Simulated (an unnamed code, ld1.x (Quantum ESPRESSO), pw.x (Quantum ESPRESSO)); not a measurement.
## From atom to crystal: TM potential for Re

* Element: Re (Z = 75)
* Generator: ld1.x (Quantum ESPRESSO) 7.5
* Type: norm-conserving Troullier–Martins (Kleinman–Bylander form)
* Functional: PBE
* Relativity: scalar-relativistic
* Frozen core: [Xe] 4f14
* Valence charge: 7
* Reference configuration: 5d5 6s1.5 6p0.5
* Partial waves: 6s (bound): rc 1.95 bohr; 5d (bound): rc 2.20 bohr; 6p (bound): rc 2.45 bohr
* Local potential: the p channel
* Core correction: none

Atomic tests: cutoffs needed: 35 Ry and 55 Ry (the cutoffs (Ry, on a coarse ladder) from which the occupation-weighted sum of valence levels, in a spherical-Bessel basis at the reference potential, stays within 10 and 1 mRy of its value at 400 Ry); ghost test: ghost state, extra bound levels that the all-electron valence spectrum of the same l lacks: s at -55.1 eV; a true bound ghost makes a file unfit for plane-wave use (spherical-Bessel basis up to 400 Ry, 20 bohr box); largest excitation error: -53 meV (all-electron minus pseudo) for 5d6 6s1 6p0, out of 7 test configurations.

Crystal test: fcc Re in pw.x 7.5, no spin, 14³ k-points, Fermi–Dirac smearing 0.01 Ry, cutoffs 70/280 Ry. The reference is all-electron LAPW (unnamed code) with the same functional, mesh and smearing; V0 and B0 come from Birch–Murnaghan fits to the pressures at five volumes. Errors are pseudo minus all-electron; Δ is the rms difference of the E(V) curves that follow from these fits, minima aligned, over ±6 % about the mean V0. Mesh and smearing are coarse, so the numbers serve the comparison and aren't converged zero-temperature values; the lattice is a test structure that the element need not adopt.

```tsv
V (Å³/atom)	P all-electron (GPa)	P pseudo (GPa)
14.246	21.20	130.58
14.621	10.13	114.58
14.996	0.45	100.12
15.371	-8.00	87.06
15.746	-15.36	75.27
```

All-electron: a0 = 3.916 Å (V0 = 15.01 Å³/atom), B0 = 359.1 GPa.

Pseudopotential: mean pressure error (GPa): +99.84. The pressure does not cross zero within the volumes sampled, so no fit is given. This is a poor potential for the solid. Note: ghost state, extra bound levels that the all-electron valence spectrum of the same l lacks: s at -55.1 eV. A true bound ghost makes a file unfit for plane-wave use. The logarithmic derivative shows an extra or strongly shifted pseudo pole above the reference energy (p near 1.84 Ry).

Task: At the middle volume, how do free energy and pressure move when the wave cutoff is lowered (ecutrho kept at four times it)?

Result:

| cutoff (Ry) | shift of F (meV/atom) | shift of P (GPa) |
| --- | --- | --- |
| 32 | +1853.1 | -43.06 |
| 42 | +680.1 | -3.31 |
| 56 | +310.6 | -20.01 |

The run at the middle volume (104 k-points, 8 iterations) took about 13 s on one core of a shared host (Neoverse-V1, 32 threads, 247 GiB, load 29).
